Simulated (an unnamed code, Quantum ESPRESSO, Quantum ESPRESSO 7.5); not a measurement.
## H-CC-Cl chair, 1 layer: capacitance across a vacuum gap

Aim: potential against charge for H-CC-Cl chair, 1 layer facing a metal electrode, and the capacitance that follows.

Program: Quantum ESPRESSO 7.5. Level of theory: plane-wave DFT, PBE, GBRV ultrasoft pseudopotentials (geometry by the unnamed code with PAW datasets; geometry under PBE). Results are calculated unless marked as measured.

### Step 1. Set-up

The cell holds 4 atoms: 1 Cl, 2 C and 1 H. Cell: a = 2.508 Å, b = 2.508 Å, c = 19.357 Å, α = 90.0°, β = 90.0°, γ = 120.0°. Vacuum lies along c.

This sheet is a model structure: its symmetry is held, and its stability is not tested here.

### Step 2. Geometry from the unnamed code

The geometry comes first, from a plane-wave PAW code, so that the later runs on this slab share one structure.

input.yaml

```yaml
crystal:
  lattice:
    - [2.508, 0.0, 0.0]
    - [-1.254, 2.1719917127, 0.0]
    - [0.0, 0.0, 19.3566666667]
  atoms:
    - { symbol: Cl, position: [0.6666666667, 0.3333333333, 0.4132943] }
    - { symbol: C, position: [0.6666666667, 0.3333333333, 0.5052522817] }
    - { symbol: C, position: [0.3333333333, 0.6666666667, 0.5314275874] }
    - { symbol: H, position: [0.3333333333, 0.6666666667, 0.5867057] }
kpoints:
  mp_grid: { grid: [12, 12, 1] }
hamiltonian:
  xc: pbe
scf:
  occupations: { method: fermi_dirac, width: 0.05 }
  convergence: { dr2_threshold: 1.0e-08 }
efield:
  axis: 3
  dipole_correction: true
  ramp_position: 0.97
  ramp_width: 0.04
relax:
  f_tol: 0.01
  cell: { fix: [c, alpha, beta] }
output:
  write_potential: true
  write_density: true
  volumetric_format: npy
```

Launch:

```sh
dft run input.yaml --threads 4 --pin off --max-ram 8192MiB --backend cpu --events-out ev --progress --plain --runs-dir out
```

Numbers of over 12 decimals in the logs are rounded to 6 here.

The log of the run:

```text
Warning: relax.cell: scf.convergence.dr2_threshold = 1e-8 eV is looser than the 4e-10 eV advised for a relaxation that steers and ends on the stress (1e-10 eV for each atom of the cell: 4). What an SCF threshold leaves in a stress goes as its square root, and in the free energy as the threshold itself, and one threshold admits the most on a small cell: [figures from the program's tests cut] Set scf.convergence.dr2_threshold to 4e-10 eV or tighter. The threshold is an SCF's pass mark: one that does not reach it within its budget of iterations ends unconverged, or closes short of it on a stop that the run arms, and scf.convergence.dr2_threshold's page says what that costs each kind of run
Engine: dft, aarch64-unknown-linux-gnu
Pseudopotentials: kind: paw
Pseudopotential: Cl, paw, valence charge 7, recommended cutoff 420 eV (normal), Cl.paw
Pseudopotential: C, paw, valence charge 4, recommended cutoff 420 eV (normal), C.paw
Pseudopotential: H, paw, valence charge 1, recommended cutoff 420 eV (normal), H.paw
Functional definition: PBE
  parameter kappa = 0.804
  parameter beta = 0.066725
  exchange = pbe_x(kappa = kappa, mu = beta*pi^2/3)
  correlation = pbe_c(beta = beta)
Crystal: 4 atoms, lattice volume = 105.443 Å³
Basis set: ecut = 420 eV, 2063 PW (Γ), exchange–correlation on 36×36×270 points (8 copies of the dense FFT grid, shifted against one another)
Bands: 12, of which v1, the nominal top of the filled ones, is band 8 counted from 1 (7 counted from 0)
Symmetry: 6 space group operations
Space group: P3m1 (ITA 156), of the structure as read, at distance tolerance 4.7e-5 Å
k-points: 19 of 144 (time reversal used)
Non-local potential: Cl, projectors of the file, l = 0: 2, l = 1: 2, l = 2: 2
Non-local potential: C, projectors of the file, l = 0: 2, l = 1: 2, l = 2: 1
Non-local potential: H, projectors of the file, l = 0: 2, l = 1: 1
PAW form: soft (Blöchl's): semilocal exchange-correlation on the pseudo side does not see the compensation charge
PAW one-centre angular grid: Cl, 110 points (default); XC on 64 Gauss nodes
PAW one-centre angular grid: C, 110 points (default); XC on 64 Gauss nodes
PAW one-centre angular grid: H, 110 points (default); XC on 64 Gauss nodes
Initial density: superposition of atomic densities (neutral atoms: chi_scale 0, normalization atom), corrected by the library's trained network
Initial wavefunctions: pseudopotential atomic-orbital guess
Functional: x = pbe(κ = 0.804, μ = 0.219515), c = pbe(β = 0.066725)
SCF iter   1: F=—  HF=-1594.597669 eV  |F-HF|=—  |Δ(HF+E_count)|=         —  Δρ=1.28e-2  dr2=4.23e-1  ethr=1.77e-3  p=0.082 e·Å  D=1.40e-1 V/Å  ΔV_dip=-2.71 eV  dr2_dipole=1.58e-1  V_vac-E_F(+/−)=0.91/3.62 eV  ⟨swp⟩=8.4  Hψ=1829  notcnv=0
efield: sawtooth ramp at fractional position 0.9700 (set: `efield.ramp_position`, or a place that a band, a saddle search or an elastic batch's reference lends), width 0.0400; the density the first Hamiltonian is built on has a dipole p = 0.082 e·Å; the dipole correction subtracts the counter field D = 1.40e-1 V/Å, which shifts the + side's vacuum level by -2.71 eV against the − side's; the planar-averaged density in the ramp window peaks in size at 1.0e-4 e/Å³
preconditioner: auto → LDOS  [insulator: Δε(μ)=0.188 eV  Ē_g=13.968 eV  σ=0.050 eV  W_gap=0.60  n_scr=12 (ndim 8)  ℏωp=14.5 eV  f_vac=0.656  D(μ)=1.10/eV (n_scr^D=8)  ε∞_Penn≈2.1  β→1.0]
SCF iter   2: F=—  HF=-1594.495076 eV  |F-HF|=—  |Δ(HF+E_count)|=   1.03e-1  Δρ=6.07e-3  dr2=9.01e-2  ethr=1.77e-3  p=0.041 e·Å  D=7.08e-2 V/Å  ΔV_dip=-1.37 eV  dr2_dipole=2.81e-3  V_vac-E_F(+/−)=1.40/2.77 eV  ⟨swp⟩=2.2  Hψ=557  notcnv=0
SCF iter   3: F=—  HF=-1594.488814 eV  |F-HF|=—  |Δ(HF+E_count)|=   6.26e-3  Δρ=4.28e-3  dr2=6.94e-2  ethr=5.63e-4  p=0.039 e·Å  D=6.64e-2 V/Å  ΔV_dip=-1.28 eV  dr2_dipole=3.06e-2  V_vac-E_F(+/−)=1.63/2.92 eV  ⟨swp⟩=3.4  Hψ=468  notcnv=0
SCF iter   4: F=—  HF=-1594.477445 eV  |F-HF|=—  |Δ(HF+E_count)|=   1.14e-2  Δρ=1.09e-3  dr2=1.84e-2  ethr=4.34e-4  p=0.027 e·Å  D=4.67e-2 V/Å  ΔV_dip=-0.90 eV  dr2_dipole=8.12e-3  V_vac-E_F(+/−)=1.79/2.69 eV  ⟨swp⟩=2.9  Hψ=406  notcnv=0
SCF iter   5: F=—  HF=-1594.476156 eV  |F-HF|=—  |Δ(HF+E_count)|=   1.29e-3  Δρ=7.85e-4  dr2=4.74e-3  ethr=1.15e-4  p=0.017 e·Å  D=2.96e-2 V/Å  ΔV_dip=-0.57 eV  dr2_dipole=1.89e-3  V_vac-E_F(+/−)=2.03/2.60 eV  ⟨swp⟩=2.6  Hψ=329  notcnv=0
SCF iter   6: F=—  HF=-1594.475732 eV  |F-HF|=—  |Δ(HF+E_count)|=   4.24e-4  Δρ=3.87e-4  dr2=4.56e-4  ethr=2.96e-5  p=0.010 e·Å  D=1.74e-2 V/Å  ΔV_dip=-0.34 eV  dr2_dipole=5.29e-5  V_vac-E_F(+/−)=2.24/2.58 eV  ⟨swp⟩=2.2  Hψ=342  notcnv=0
SCF iter   7: F=—  HF=-1594.475694 eV  |F-HF|=—  |Δ(HF+E_count)|=   3.86e-5  Δρ=1.63e-4  dr2=4.85e-5  ethr=2.85e-6  p=0.009 e·Å  D=1.58e-2 V/Å  ΔV_dip=-0.31 eV  dr2_dipole=2.83e-8  V_vac-E_F(+/−)=2.29/2.60 eV  ⟨swp⟩=2.4  Hψ=448  notcnv=0
SCF iter   8: F=—  HF=-1594.475691 eV  |F-HF|=—  |Δ(HF+E_count)|=   3.19e-6  Δρ=4.62e-5  dr2=9.82e-6  ethr=3.03e-7  p=0.009 e·Å  D=1.56e-2 V/Å  ΔV_dip=-0.30 eV  dr2_dipole=1.13e-6  V_vac-E_F(+/−)=2.31/2.61 eV  ⟨swp⟩=2.2  Hψ=386  notcnv=0
SCF iter   9: F=—  HF=-1594.475691 eV  |F-HF|=—  |Δ(HF+E_count)|=   7.18e-7  Δρ=1.23e-5  dr2=1.30e-6  ethr=6.14e-8  p=0.009 e·Å  D=1.56e-2 V/Å  ΔV_dip=-0.30 eV  dr2_dipole=2.23e-7  V_vac-E_F(+/−)=2.32/2.63 eV  ⟨swp⟩=2.7  Hψ=342  notcnv=0
SCF iter  10: F=—  HF=-1594.475691 eV  |F-HF|=—  |Δ(HF+E_count)|=   2.50e-7  Δρ=3.21e-6  dr2=5.53e-8  ethr=8.13e-9  p=0.009 e·Å  D=1.56e-2 V/Å  ΔV_dip=-0.30 eV  dr2_dipole=4.40e-9  V_vac-E_F(+/−)=2.33/2.63 eV  ⟨swp⟩=1.7  Hψ=274  notcnv=0
SCF iter  11: F=-1594.475692 eV  HF=-1594.475692 eV  |F-HF|=3.99e-9  |Δ(HF+E_count)|=   4.16e-8  Δρ=1.02e-6  dr2=5.94e-9  ethr=6.25e-11  p=0.009 e·Å  D=1.54e-2 V/Å  ΔV_dip=-0.30 eV  dr2_dipole=4.58e-9  V_vac-E_F(+/−)=2.33/2.63 eV  ⟨swp⟩=10.1  Hψ=1605  notcnv=0
SCF 1 converged in 11 iterations: F = -1594.475692 eV  dr2 = 5.94e-9
  greatest PAW one-centre occupation: 0.922 electrons in one spin orbital (limit 2), on the Cl atom at site 0 (counted from 0), in its partial waves of l = 0
relax step   1: F+E_penalty+E_count = -1594.47569152 eV  Δ(F+E_penalty+E_count) = +0.000e0 eV  max|allowed force component| = 2.496e0 eV/Å  Δτ_max = 0.0000 Å  P = +11.384 GPa  Ω = 105.443 Å³  fix = [c, alpha, beta]  reactions: c +1.818 GPa  (11 SCF iters, accepted)
Crystal: 4 atoms, lattice volume = 115.976 Å³
Basis set: ecut = 420 eV, 2327 PW (Γ), exchange–correlation on 36×36×270 points (8 copies of the dense FFT grid, shifted against one another)
[...]
relax step  10: F+E_penalty+E_count = -1595.49467679 eV  Δ(F+E_penalty+E_count) = +3.541e-4 eV  max|allowed force component| = 1.420e-1 eV/Å  Δτ_max = 0.0021 Å  P = -0.015 GPa  Ω = 127.746 Å³  energy of the carried Pulay correction = -7.515e-4 eV  fix = [c, alpha, beta]  (6 SCF iters, rejected (line search))
relax step  11: F+E_penalty+E_count = -1595.49500923 eV  Δ(F+E_penalty+E_count) = +2.170e-5 eV  max|allowed force component| = 7.088e-3 eV/Å  Δτ_max = 0.0003 Å  P = +0.040 GPa  Ω = 127.588 Å³  energy of the carried Pulay correction = -6.328e-4 eV  fix = [c, alpha, beta]  reactions: c +0.019 GPa  (6 SCF iters, accepted)
relax step  12: F+E_penalty+E_count = -1595.49495400 eV  Δ(F+E_penalty+E_count) = +5.523e-5 eV  max|allowed force component| = 6.611e-5 eV/Å  Δτ_max = 0.0002 Å  P = +0.001 GPa  Ω = 127.683 Å³  energy of the carried Pulay correction = -7.046e-4 eV  fix = [c, alpha, beta]  reactions: c +0.001 GPa  (6 SCF iters, accepted)
iter 1 solved again at ethr=1.42e-6 eV; its pass at ethr=3.10e-3 eV (dr2=2.27e-4 eV) is discarded
SCF iter   1: F=—  HF=-1595.495403 eV  |F-HF|=—  |Δ(HF+E_count)|=         —  Δρ=4.21e-5  dr2=1.46e-7  ethr=1.42e-6  p=0.075 e·Å  D=1.07e-1 V/Å  ΔV_dip=-2.07 eV  dr2_dipole=2.95e-9  V_vac-E_F(+/−)=1.18/3.25 eV  ⟨swp⟩=3.2  Hψ=2275  notcnv=0
efield: sawtooth ramp at fractional position 0.9700 (set: `efield.ramp_position`, or a place that a band, a saddle search or an elastic batch's reference lends), width 0.0400; the density the first Hamiltonian is built on has a dipole p = 0.075 e·Å; the dipole correction subtracts the counter field D = 1.07e-1 V/Å, which shifts the + side's vacuum level by -2.07 eV against the − side's; the planar-averaged density in the ramp window peaks in size at 3.1e-6 e/Å³
eigensolver tolerance schedule: the retry pair's looser diagonalisation over-reported the residual by 1547.70 of it (diagonalisation noise at 2.42 of the residual, at the tolerance the schedule requests for it); recorded, not acted on — ethr = c·dr2/N_el stays at c = 1.0e-1
preconditioner: auto → none  [insulator: Δε(μ)=0.503 eV  Ē_g=12.913 eV  σ=0.050 eV  W_gap=0.99  n_scr=10 (ndim 8)  ℏωp=13.1 eV  f_vac=0.679  D(μ)=0.01/eV (n_scr^D=0)  ε∞_Penn≈2.0]
SCF iter   2: F=—  HF=-1595.495549 eV  |F-HF|=—  |Δ(HF+E_count)|=   1.45e-4  Δρ=2.10e-5  dr2=1.31e-7  ethr=9.14e-10  p=0.075 e·Å  D=1.07e-1 V/Å  ΔV_dip=-2.07 eV  dr2_dipole=3.49e-8  V_vac-E_F(+/−)=1.18/3.25 eV  ⟨swp⟩=3.2  Hψ=513  notcnv=0
SCF iter   3: F=—  HF=-1595.495597 eV  |F-HF|=—  |Δ(HF+E_count)|=   4.83e-5  Δρ=1.39e-5  dr2=2.75e-7  ethr=8.21e-10  p=0.076 e·Å  D=1.07e-1 V/Å  ΔV_dip=-2.07 eV  dr2_dipole=6.44e-8  V_vac-E_F(+/−)=1.18/3.25 eV  ⟨swp⟩=2.6  Hψ=371  notcnv=0
iter 4 met the thresholds in force, and the SCF goes on: an eigenvalue changes by 7.22 meV, over its tolerance of 3.16 meV (output.eigenvalues, Limitations)
SCF iter   4: F=-1595.495641 eV  HF=-1595.495634 eV  |F-HF|=7.69e-6  |Δ(HF+E_count)|=   3.68e-5  Δρ=4.14e-6  dr2=6.62e-9  ethr=6.25e-11  p=0.076 e·Å  D=1.07e-1 V/Å  ΔV_dip=-2.07 eV  dr2_dipole=8.47e-10  V_vac-E_F(+/−)=1.18/3.25 eV  ⟨swp⟩=11.1  Hψ=1986  notcnv=0
iter 5 met the thresholds in force, and the SCF goes on: an eigenvalue changes by 9.71 meV, over its tolerance of 3.16 meV (output.eigenvalues, Limitations)
SCF iter   5: F=-1595.495641 eV  HF=-1595.495639 eV  |F-HF|=1.97e-6  |Δ(HF+E_count)|=   5.73e-6  Δρ=1.63e-6  dr2=7.23e-10  ethr=4.14e-11  p=0.075 e·Å  D=1.07e-1 V/Å  ΔV_dip=-2.07 eV  dr2_dipole=1.01e-10  V_vac-E_F(+/−)=1.18/3.25 eV  ⟨swp⟩=8.7  Hψ=1718  notcnv=0
Mixer restart at iter 5: flushing history
SCF iter   6: F=-1595.495641 eV  HF=-1595.495641 eV  |F-HF|=7.72e-9  |Δ(HF+E_count)|=   1.97e-6  Δρ=1.03e-6  dr2=7.04e-9  ethr=4.52e-12  p=0.075 e·Å  D=1.07e-1 V/Å  ΔV_dip=-2.07 eV  dr2_dipole=1.32e-9  V_vac-E_F(+/−)=1.18/3.25 eV  ⟨swp⟩=7.8  Hψ=1682  notcnv=0
SCF 13 converged in 6 iterations: F = -1595.495641 eV  dr2 = 7.04e-9
relax step  13: F+E_penalty+E_count = -1595.49564144 eV  Δ(F+E_penalty+E_count) = -6.874e-4 eV  max|allowed force component| = 2.060e-4 eV/Å  Δτ_max = 0.0000 Å  P = +0.002 GPa  Ω = 127.683 Å³  fix = [c, alpha, beta]  reactions: c -0.001 GPa  stress off target by 3.27e-3 GPa on what of the cell is left free  SCF on the basis re-selected at this cell (its energy is not comparable with the rows above)  (6 SCF iters)
basis re-selected at this cell: Δ(F+E_penalty+E_count) = -6.874e-4 eV, ΔP = +0.001 GPa vs the last step (what re-selecting the basis moved, of the pressure what is left beyond the Pulay correction that the steps carried, after the strain that the cell walked since its last selection, with what the two solves' SCF thresholds leave and, on support functions, any second-order correction that the steps lacked; it is no m [...]
SCF converged after 6 iterations
an eigenvalue changed by more than its tolerance at an iteration that met the thresholds in force, so the SCF went on 2 times, its first undamped step at iteration 5: the last check found none over its tolerance
Free energy (F): -1595.495641 eV
Harris-Foulkes:  -1595.495641 eV  (|F-HF|=7.72e-9)
Internal energy: -1595.495536 eV  (E = F + TS)
E sigma→0 (E₀):  -1595.495589 eV
Entropy (-TS):   -0.000106 eV (-0.026 meV/atom)
Fermi energy:    1.004442 eV
Dipole field:    D = 0.107035 V/Å  (p = 0.075526 e·Å, saw-weighted, corrected)
Work function:   Φ+ = 1.1791 eV   Φ− = 3.2509 eV
Levels:          The Fermi level and band energies are counted from a zero that moves with the ramp; work functions are not
--- Per-component energies (eV) ---
  E_band       = -134.526635
  E_kinetic    = 353.010505
  E_local      = -7310.651478  (includes V_loc(G=0)·N_el)
  E_nonlocal   = 82.673705
  E_hartree    = 3500.906408
  E_xc         = -211.697854
  E_vxc        = -252.174133  (∫ρ·V_xc dr)
  E_paw        = -857.344887  (= ΣΔE_a)
  E_vpaw       = -9.642890  (= ΣTr[D̂ρ^β])
  E_aug_tail   = -0.001265  (compensation charges beyond the density's cutoff)
  E_efield     = 0.004042  (sawtooth field / dipole correction)
  E_vefield    = 0.444626  (∫n·V_field dr)
  E_ewald      = 2847.605288
  E_smearing   = -0.000106  (= −TS)
  E_closure    = -0.000000  (closes the sum)
  Σ components = -1595.495641   (vs F -1595.495641, Δ=0.00e0)
--- Forces (eV/Å), atoms counted from 1 ---
  atom   1  Cl    -0.00000000    -0.00000000    -0.00011092
  atom   2  C      0.00000000     0.00000000    -0.00003292
  atom   3  C      0.00000000    -0.00000000     0.00019368
  atom   4  H      0.00000000     0.00000000    -0.00009930
  max |Σ_I F_I| component: 4.95e-5 eV/Å
--- Stress (GPa, compression-positive) ---
        0.003268       0.000000       0.000000
        0.000000       0.003268       0.000000
        0.000000       0.000000      -0.001141
  P = ⅓ Tr σ = 0.0018 GPa (0.018 kbar)
--- Band table (eV; the first three rows and the last of 19) ---
  k-point 0: bands = [... 4 lower, -3.5125, -3.5125, 0.7326, 0.7326, 1.2375, 2.5302, 3.0776, 3.8033]
  k-point 1: bands = [... 4 lower, -4.2009, -3.7523, 0.1225, 0.6209, 1.4022, 2.6987, 3.2097, 4.1220]
  k-point 2: bands = [... 4 lower, -5.2118, -4.3181, -1.2467, 0.3085, 1.8856, 3.0251, 3.5080, 4.1480]
  k-point 18: bands = [... 4 lower, -7.2655, -5.8908, -4.5939, -4.0403, 4.3792, 5.4430, 7.2251, 8.5408]
--- Relaxed structure (11 steps of the walk, 10 accepted, 2 SCFs on fresh bases) ---
  F+E_penalty+E_count = -1595.49564144 eV   max|allowed force component| = 2.060e-4 eV/Å   (the final SCF, on the basis selected at the relaxed cell)
  cell:  # Å, volume = 127.6833 Å³
    - [2.759856, 0, 0]
    - [-1.379928, 2.390106, 0]
    - [0, 0, 19.3566666667]
  atoms:
    - { symbol: Cl, position: [0.666667, 0.333333, 0.414435] }
    - { symbol: C, position: [0.666667, 0.333333, 0.505531] }
    - { symbol: C, position: [0.333333, 0.666667, 0.529805] }
    - { symbol: H, position: [0.333333, 0.666667, 0.586908] }
```

It took 10 s on 4 threads of Arm Neoverse V2, shared host; peak memory 0.41 GiB.

Step by step:

| step | energy less that of the first step (eV) | largest force component (eV/Å) | pressure (GPa) | volume (Å³) |
| --- | --- | --- | --- | --- |
| 1 | 0.0000 | 2.4960 | 11.38 | 105.44 |
| 2 | -0.7338 | 1.0505 | 5.17 | 115.98 |
| 3 | -0.9476 | 0.7245 | 0.88 | 123.48 |
| 4 | -0.9695 | 0.4350 | -0.24 | 126.43 |
| 5 | -0.9734 | 0.0912 | -0.06 | 126.75 |
| 6 | -0.9735 | 0.0267 | -0.03 | 126.75 |
| 7 | -0.9735 | 0.0031 | -0.05 | 126.72 |
| 8* | -1.0185 | 0.0216 | 0.33 | 126.72 |
| 9 | -1.0193 | 0.0178 | 0.10 | 127.43 |
| 10 | -1.0190 | 0.1420 | -0.01 | 127.75 |
| 11 | -1.0193 | 0.0071 | 0.04 | 127.59 |
| 12 | -1.0193 | 0.0001 | 0.00 | 127.68 |
| 13* | -1.0199 | 0.0002 | 0.00 | 127.68 |

Relaxation steps marked * repeat the geometry before them on a plane-wave basis chosen anew for their cell, so energy and pressure can jump there. Relaxation step 10 was tried and not accepted.

| cell as run | before | after | change |
| --- | --- | --- | --- |
| a (Å) | 2.508 | 2.760 | +10.0 % |
| b (Å) | 2.508 | 2.760 | +10.0 % |

The atoms that moved most (Å, along periodic axes as changes of fractional coordinates times the final cell, across vacuum about the mean position):

| atom | dx | dy | dz | length |
| --- | --- | --- | --- | --- |
| C3 | 0.000 | 0.000 | -0.031 | 0.031 |
| Cl1 | 0.000 | 0.000 | 0.022 | 0.022 |
| C2 | 0.000 | 0.000 | 0.005 | 0.005 |

The relaxed structure:

```cif
data_structure
_symmetry_space_group_name_H-M 'P 1'
_symmetry_Int_Tables_number 1
_cell_length_a 2.7599
_cell_length_b 2.7599
_cell_length_c 19.3567
_cell_angle_alpha 90.000
_cell_angle_beta 90.000
_cell_angle_gamma 120.000
_cell_volume 127.68
loop_
_atom_site_label
_atom_site_type_symbol
_atom_site_fract_x
_atom_site_fract_y
_atom_site_fract_z
_atom_site_occupancy
Cl1 Cl 0.66667 0.33333 0.41443 1
C2 C 0.66667 0.33333 0.50553 1
C3 C 0.33333 0.66667 0.52981 1
H4 H 0.33333 0.66667 0.58691 1
```

Read from the output:

```
free energy                                                      : -1595.4956 eV
energy at zero smearing                                          : -1595.4956 eV
Fermi energy                                                     : 1.004 eV
gap by band count                                                : 0.5050 eV
symmetry operations                                              : 6
dipole along the normal                                          : 0.07553 e·Å
vacuum level at the upper face over a Fermi level inside the gap : 1.179 eV
vacuum level at the lower face over a Fermi level inside the gap : 3.251 eV
```

(Part 1 of 5 ends here.)

[Logs are printed without paths, hosts, clocks, repeated set-up lines and the standing remarks that a program may print on its own settings, such as how far it seeks lower states.]

[Hosts, paths, dates, database ids (printed as entryN), source tags and the programs' standing remarks are cut or masked in the printed files.]

[Maps of the electrostatic potential energy from the unnamed code leave out the sawtooth potential of an applied field or a dipole correction, so their vacuum need not be flat; planar profiles and work functions include it.]
